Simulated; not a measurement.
Cu Kα1 powder pattern (kinematic, no thermal factors).
```json
{"2θ (°)": "14.00", "relative intensity": "1"}
{"2θ (°)": "19.84", "relative intensity": "2"}
{"2θ (°)": "21.05", "relative intensity": "5"}
{"2θ (°)": "24.36", "relative intensity": "100"}
{"2θ (°)": "28.19", "relative intensity": "10"}
{"2θ (°)": "28.22", "relative intensity": "5"}
{"2θ (°)": "29.08", "relative intensity": "3"}
{"2θ (°)": "29.09", "relative intensity": "2"}
{"2θ (°)": "31.61", "relative intensity": "3"}
{"2θ (°)": "34.73", "relative intensity": "2"}
{"2θ (°)": "35.46", "relative intensity": "3"}
{"2θ (°)": "35.48", "relative intensity": "1"}
{"2θ (°)": "40.30", "relative intensity": "23"}
{"2θ (°)": "40.31", "relative intensity": "43"}
{"2θ (°)": "40.98", "relative intensity": "1"}
{"2θ (°)": "45.90", "relative intensity": "1"}
{"2θ (°)": "47.65", "relative intensity": "32"}
{"2θ (°)": "47.68", "relative intensity": "14"}
{"2θ (°)": "49.92", "relative intensity": "4"}
{"2θ (°)": "50.47", "relative intensity": "1"}
{"2θ (°)": "54.76", "relative intensity": "1"}
{"2θ (°)": "54.78", "relative intensity": "1"}
{"2θ (°)": "58.30", "relative intensity": "7"}
{"2θ (°)": "58.35", "relative intensity": "3"}
{"2θ (°)": "58.82", "relative intensity": "1"}
{"2θ (°)": "64.13", "relative intensity": "6"}
{"2θ (°)": "64.15", "relative intensity": "12"}
{"2θ (°)": "66.00", "relative intensity": "2"}
{"2θ (°)": "66.01", "relative intensity": "2"}
{"2θ (°)": "66.05", "relative intensity": "1"}
{"2θ (°)": "73.27", "relative intensity": "14"}
{"2θ (°)": "73.30", "relative intensity": "6"}
{"2θ (°)": "73.75", "relative intensity": "1"}
{"2θ (°)": "78.52", "relative intensity": "7"}
{"2θ (°)": "78.54", "relative intensity": "3"}
{"2θ (°)": "78.58", "relative intensity": "3"}
{"2θ (°)": "87.09", "relative intensity": "2"}
{"2θ (°)": "87.13", "relative intensity": "4"}
```

The pattern is computed from a structure relaxed with the program, DFT PBE, scalar-relativistic, plane waves, PAW. No spin polarisation. Its elements are Al, In, Sb.

Q: Give the structure.

A: Al3InSb4.
Space group P-4m2 (No. 115). a = 4.473 Å, b = 4.473 Å, c = 12.641 Å, α = 90.00°, β = 90.00°, γ = 90.00°
| atom | site | symmetry | x | y | z |
| --- | --- | --- | --- | --- | --- |
| Al | 2e | 2mm. | 0.0000 | 0.0000 | 0.2575 |
| Al | 1c | -4m2 | 0.5000 | 0.5000 | 0.5000 |
| In | 1b | -4m2 | 0.5000 | 0.5000 | 0.0000 |
| Sb | 2g | 2mm. | 0.5000 | 0.0000 | 0.8622 |
| Sb | 2g | 2mm. | 0.5000 | 0.0000 | 0.3788 |

A pattern alone doesn't exclude other cells with like lines; this is the one computed.

It was reached by relaxing an invented guess, and it needn't be the stable form of this composition.

Wall-clock times with 8 atoms in the input, where recorded: PBE cell relaxation, 62 s; PBE single point, 2.7 min. They ran on one thread of AMD EPYC 9R45 (Zen 5). Launch command: `dft run input.yaml --threads 1 --pin off --max-ram 2560MiB --backend cpu --events-out ev --progress --plain --runs-dir out`. This isn't a like-for-like benchmark. The hosts were shared with other jobs. The program was a development build.
